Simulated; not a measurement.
**WCl6 — XPS core lines**

Cell: a COD entry, ions relaxed with PBE at fixed cell, repeated to a supercell; a hole's nearest image is 9.0 Å away.

Space group R-3:H (No. 148); a = 6.0880, c = 16.6800 Å, γ = 120.00°.

```
site  Wyckoff  site symmetry       x       y       z
  W1       3a            -3.  0.0000  0.0000  0.0000
 Cl5      18f              1  0.9737  0.6429  0.4129
```

One atom of each set is listed; the run and its k-mesh use a cell of 28 atoms with edges of 8.96, 8.96, 8.96 Å.

All values are calculated (DFT, PBE, plane waves and PAW, scalar-relativistic, 420 eV cutoff, Γ-centred 2×2×2 k-points, fixed occupations), not measured.

Each value is a total-energy difference between the cell with one core hole and the ground state (ΔSCF), counted from the top of the valence band. The cell with the hole is spin-polarised, as the shell with the hole is left with one unpaired spin. The periodic images are corrected with the calculated ε∞ = 4.79, 4.79, 4.88.

Question: What binding energies does the calculation give for W 4f, Cl 2p?

Answer: 

```tsv
line	atom	first shell	E_B (eV)	j = l + ½ / j = l − ½ (eV)
W 4f	1	6 Cl at 2.30 Å	33.9	33.0 / 35.1
Cl 2p	5	1 W at 2.30 Å	196.5	195.9 / 197.5
```

For p, d and f shells E_B is the weighted mean of the two lines, whose splitting comes from the free atom's Dirac orbitals.

The program doubts some values: a dataset with a hole scatters outside its bounds, by up to a tenth of an eV or more; the potential far from the hole hasn't levelled off. Absolute PBE values can be off by an eV or more, and the 3d and 4f lines of heavy atoms by several eV. Multiplets, satellites and widths aren't calculated.

Hardware: 1 thread of Arm Neoverse V2 (aarch64; 8 cores open to the job, memory cap 3.0 GiB, no GPU), a shared host with a load of 0.5 a core. Wall time 3.6 min, CPU time 3.6 min, peak memory 1.9 GiB.
